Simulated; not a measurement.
Theory: DFT PBE, scalar-relativistic, plane waves, PAW. All cells share a 420 eV cutoff and Γ-centred k meshes spaced at most about 0.3 Å⁻¹ (2π included). No spin polarisation.

All energies are static (0 K, no zero-point motion).

Compare these two cells of AlGa₅P₆, each relaxed at this level.

A.

```
CELL_PARAMETERS angstrom
3.89458 0.00000 0.00000
0.00000 3.89458 0.00000
0.00000 0.00000 16.51092
ATOMIC_POSITIONS crystal
Al 0.50000 0.50000 0.50000
Ga 0.00000 0.00000 0.00000
Ga 0.50000 0.50000 0.16666
Ga 0.00000 0.00000 0.33331
Ga 0.00000 0.00000 0.66669
Ga 0.50000 0.50000 0.83334
P 0.50000 0.00000 0.24996
P 0.00000 0.50000 0.41703
P 0.50000 0.00000 0.58296
P 0.00000 0.50000 0.75004
P 0.50000 0.00000 0.91667
P 0.00000 0.50000 0.08333
```

B.

```
CELL_PARAMETERS angstrom
6.72562 0.00000 0.00000
-3.36281 5.82456 0.00000
0.00000 0.00000 6.39393
ATOMIC_POSITIONS crystal
Al 0.00000 0.00000 0.49922
Ga 0.33333 0.66667 0.49996
Ga 0.66667 0.33333 0.49996
Ga 0.00000 0.66664 0.00014
Ga 0.66664 0.00000 0.00014
Ga 0.33336 0.33336 0.00014
P 0.33333 0.66667 0.87426
P 0.00000 0.00000 0.87301
P 0.66667 0.33333 0.87426
P 0.00000 0.66697 0.37430
P 0.66697 0.00000 0.37430
P 0.33303 0.33303 0.37430
```

Problem. Which form is favoured at zero pressure, and by what margin per atom?

Solution. A is lower, by 9 meV/atom. A has Al and Ga ordered on zinc blende sites, space group P-4m2 (No. 115), 20.9 Å³/atom and a gap of 1.59 eV on its mesh; B has Al and Ga ordered on wurtzite sites, space group P31m (No. 157), 20.9 Å³/atom and a gap of 1.40 eV. In A, Al is surrounded by 4 P at 2.38 Å; around Ga on a site of symmetry -4m2 lie 4 P at 2.38 Å; P on its first site has 4 Ga at 2.38 Å; 4 more sites not described. In B, Al is surrounded by 4 P at 2.38–2.39 Å; Ga on a site of symmetry 3 is surrounded by 4 P at 2.38–2.39 Å; around P on a site of symmetry 3 lie 4 Ga at 2.38–2.39 Å; 3 more sites not described. Both come from invented guesses. Shaken at random and relaxed again, A came back. Shaken at random and relaxed again, B came back.

Kohn–Sham gaps at this level usually fall short of measured ones.
